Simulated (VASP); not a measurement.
# Settings for Sn: energy difference of two geometries

Sn, Fd-3m (no. 227), 2 atoms in the cell. R2SCAN, energy difference of two geometries; PAW potentials Sn_d (PBE set). VASP 6.6.1.

Wanted: energy difference within 0.5 meV/atom.

What the run is for: energy difference; Second geometry: volume scaled by 0.94.

Caution: the series after EDIFF ran at its loose choice, so their scatter is partly unfinished convergence.

The series start from Plane-wave cutoff (eV): 310; Smearing width (eV): 0.1; k-point mesh: 10 × 10 × 10; Precision mode (PREC): Accurate; Electronic threshold (eV): 1e-6; Aspherical gradient terms in the spheres (LASPH): yes. Each series keeps the choices made before it, and each single choice may use up half of a tolerance. Times cover all steps of a run.

## Plane-wave cutoff (eV)

| Plane-wave cutoff (eV) | Energy difference (meV/atom) |
|---|---|
| 190 | 36.14 |
| 240 | 51.41 |
| 280 | 51.09 |
| 310 | 50.95 |
| 360 | 51.16 |
| 420 | 51.27 |
| 500 | 51.20 |
| 620 (reference) | 51.24 |

Chosen: 360, the loosest value from which every tighter one stays within half of the tolerance.

## Smearing width (eV)

| Smearing width (eV) | Energy difference (meV/atom) |
|---|---|
| 0.4 | 51.07 |
| 0.3 | 51.03 |
| 0.2 | 51.22 |
| 0.15 | 51.19 |
| 0.1 | 51.16 |
| 0.05 (reference) | 51.15 |

Chosen: 0.4.

These runs use the 10 × 10 × 10 mesh, and narrower widths need denser meshes.

## k-point mesh

| k-point mesh | Energy difference (meV/atom) | Time (s) |
|---|---|---|
| 3 × 3 × 3 | 70.52 | 32 |
| 4 × 4 × 4 | 57.31 | 47 |
| 5 × 5 × 5 | 53.43 | 53 |
| 7 × 7 × 7 | 51.23 | 80 |
| 8 × 8 × 8 | 50.88 | 109 |
| 10 × 10 × 10 | 51.07 | 184 |
| 12 × 12 × 12 | 51.20 | 241 |
| 14 × 14 × 14 | 51.22 | 387 |
| 17 × 17 × 17 (reference) | 51.21 | 488 |

Chosen: 10 × 10 × 10.

## Precision mode (PREC)

| Precision mode (PREC) | Energy difference (meV/atom) |
|---|---|
| SingleN | 49.96 |
| Normal | 51.04 |
| Accurate (reference) | 51.07 |

Chosen: Normal.

## Electronic threshold (eV)

| Electronic threshold (eV) | Energy difference (meV/atom) |
|---|---|
| 0.001 | 45.51 |
| 0.0001 | 51.04 |
| 1e-5 | 51.05 |
| 1e-6 | 51.04 |
| 1e-7 (reference) | 51.04 |

Chosen: 0.0001.

## Aspherical gradient terms in the spheres (LASPH)

| Aspherical gradient terms in the spheres (LASPH) | Energy difference (meV/atom) |
|---|---|
| yes | 51.04 |
| no | 51.12 |

Chosen: yes.

## All choices together

| Input | Energy difference (meV/atom) |
|---|---|
| the program's defaults (naive) | 57.08 |
| chosen settings | 51.04 |
| reference settings throughout | 51.29 |

The tolerance is met.

## The input

INCAR:
```
SYSTEM = Sn
ALGO = Normal
EDIFF = 1E-4
ENCUT = 360
GGA_COMPAT = .FALSE.
ISIF = 2
ISMEAR = 2
KPAR = 2
LASPH = .TRUE.
LCHARG = .FALSE.
LMIXTAU = .TRUE.
LREAL = .FALSE.
LWAVE = .FALSE.
METAGGA = R2SCAN
NELM = 120
PREC = Normal
SIGMA = 0.4
```

KPOINTS:
```
Automatic mesh
0
Gamma
  10 10 10
  0 0 0
```

POSCAR.step1:
```
Sn
1.0
    0.0000000000      3.2333428000      3.2333428000
    3.2333428000      0.0000000000      3.2333428000
    3.2333428000      3.2333428000      0.0000000000
Sn
2
Direct
    0.7500000000      0.7500000000      0.7500000000
    0.5000000000      0.5000000000      0.5000000000
```

POSCAR.step2:
```
Sn
1.0
    0.0000000000      3.1673376916      3.1673376916
    3.1673376916      0.0000000000      3.1673376916
    3.1673376916      3.1673376916      0.0000000000
Sn
2
Direct
    0.7500000000      0.7500000000      0.7500000000
    0.5000000000      0.5000000000      0.5000000000
```

Commands (each step's output is kept before the next begins):
```
cat potpaw_PBE.64/Sn_d/POTCAR > POTCAR
cp POSCAR.step1 POSCAR
mpirun -np 2 vasp_std > vasp.out
cp POSCAR.step2 POSCAR
mpirun -np 2 vasp_std > vasp.out
```

The chosen input took VASP 6.6.1 98 s on 2 cores (AMD EPYC 7R43 (Zen 3)), a shared host.

## An input that fails: tetrahedra on too few k points

VASP's message: IBZKPT: tetrahedron method fails for NKPT<4. NKPT = 1.

k mesh: 10 × 10 × 10 becomes 1 × 1 × 1.

Changes against the starting input:
```
- ISMEAR = 2
- NELM = 120
- KPAR = 2
+ ISMEAR = -5
+ NELM = 50
```
